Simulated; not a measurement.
# SrCd2As2: the cost of one run

Method: DFT PBE, scalar-relativistic, plane waves, PAW.

## Step 1: The system as given

It takes space group P-3m1 (No. 164, trigonal). The conventional cell has a = 4.391 Å, b = 4.391 Å, c = 7.184 Å, α = 90.00°, β = 90.00°, γ = 120.00°. Ca (site symmetry -3m) is surrounded by 6 As at 3.06 Å. Around Cd (site symmetry 3m) lie 4 As at 2.70 to 2.84 Å. Around As (site symmetry 3m) lie 4 Cd at 2.70 to 2.84 Å and 3 Ca at 3.06 Å.

Structure file:

```
CELL_PARAMETERS angstrom
4.39100 0.00000 0.00000
-2.19550 3.80272 0.00000
0.00000 0.00000 7.18400
ATOMIC_POSITIONS crystal
Ca 0.00000 0.00000 0.00000
Cd 0.33333 0.66667 0.63310
Cd 0.66667 0.33333 0.36690
As 0.33333 0.66667 0.23820
As 0.66667 0.33333 0.76180
```

The structure comes from the Crystallography Open Database.

## Step 2: One element swapped, cell strained: Ca → Sr, first probe

The change: Sr takes all sites of Ca, and lengths are scaled by 1.016 as a first guess of the size; strain xx, yy, zz, yz, xz, xy = -3.7, -3.7, -3.7, +0.0, +0.0, +0.0 %.

input.yaml reads:

```yaml
crystal:
  lattice:
    - [4.2983181006, 0.0, 0.0]
    - [-2.1491590503, 3.7224526687, 0.0]
    - [0.0, 0.0, 7.0323638735]
  atoms:
    - { symbol: Sr, position: [0.0, 0.0, 0.0] }
    - { symbol: Cd, position: [0.3333333333, 0.6666666667, 0.6331] }
    - { symbol: Cd, position: [0.6666666667, 0.3333333333, 0.3669] }
    - { symbol: As, position: [0.3333333333, 0.6666666667, 0.2382] }
    - { symbol: As, position: [0.6666666667, 0.3333333333, 0.7618] }
basis:
  ecutwfc: 420
kpoints:
  mp_grid: { grid: [6, 6, 4] }
hamiltonian:
  xc: pbe
scf:
  occupations: { method: gaussian, width: 0.1 }
output:
  forces: true
  stress: true
  eigenvalues: true
```

**Question.** How long does this run take on 1 thread of an Arm CPU, shared host, and how much memory does it need?

About 13 s, with a peak of 0.48 GiB.
